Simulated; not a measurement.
# GaP (rocksalt type): the cost of one run

Method: DFT r²SCAN, with the methods named in each step.

### 1 The structure to begin with

The structure is cubic, space group Fm-3m (No. 225). The conventional cell has a = 5.118 Å, b = 5.118 Å, c = 5.118 Å, α = 90.00°, β = 90.00°, γ = 90.00°. Around Ga (site symmetry m-3m) lie 6 P at 2.56 Å. Around P (site symmetry m-3m) lie 6 Ga at 2.56 Å.

As a file:

```cif
data_structure
_symmetry_space_group_name_H-M 'P 1'
_symmetry_Int_Tables_number 1
_cell_length_a 3.6189
_cell_length_b 3.6189
_cell_length_c 3.6189
_cell_angle_alpha 60.000
_cell_angle_beta 60.000
_cell_angle_gamma 60.000
_cell_volume 33.51
loop_
_atom_site_label
_atom_site_type_symbol
_atom_site_fract_x
_atom_site_fract_y
_atom_site_fract_z
_atom_site_occupancy
Ga1 Ga 0.00000 0.00000 0.00000 1
P1 P 0.50000 0.50000 0.50000 1
```

Whether this phase is the stable one at these pressures isn't tested.

Atoms are numbered in the order of the input: Ga1, P2.

### 2 The reference volume, LAPW

input.yaml

```yaml
crystal:
  lattice:
    - [0.0, 2.5589476207, 2.5589476207]
    - [2.5589476207, 0.0, 2.5589476207]
    - [2.5589476207, 2.5589476207, 0.0]
  atoms:
    - { symbol: Ga, position: [0.0, 0.0, 0.0] }
    - { symbol: P, position: [0.5, 0.5, 0.5] }
kpoints:
  mp_grid: { grid: [14, 14, 14] }
  band_path:
    path:
      - [0.0, 0.0, 0.0]
      - [0.5, 0.0, 0.5]
      - [0.625, 0.25, 0.625]
      - [0.375, 0.375, 0.75]
      - [0.0, 0.0, 0.0]
      - [0.5, 0.5, 0.5]
      - [0.5, 0.25, 0.75]
      - [0.5, 0.0, 0.5]
    npoints: 14
scf:
  occupations: { method: fermi_dirac, width: 0.05 }
hamiltonian:
  xc: r2scan
  pseudopotentials: { kind: all_electron, lapw: { basis_error: 0.001 } }
output:
  forces: true
  stress: true
  eigenvalues: true
  populations: true
  dos: { projected: true, de: 0.2, e_range: [-14, 8] }
```

Started as:

```
dft run input.yaml --threads 1 --pin off --max-ram 2048MiB --backend cpu --events-out ev --progress --plain --runs-dir out
```

What time and memory should one allow on 1 thread of Intel Xeon 6975P-C (Granite Rapids), shared host?

About 11 s, with a peak of 0.45 GiB.
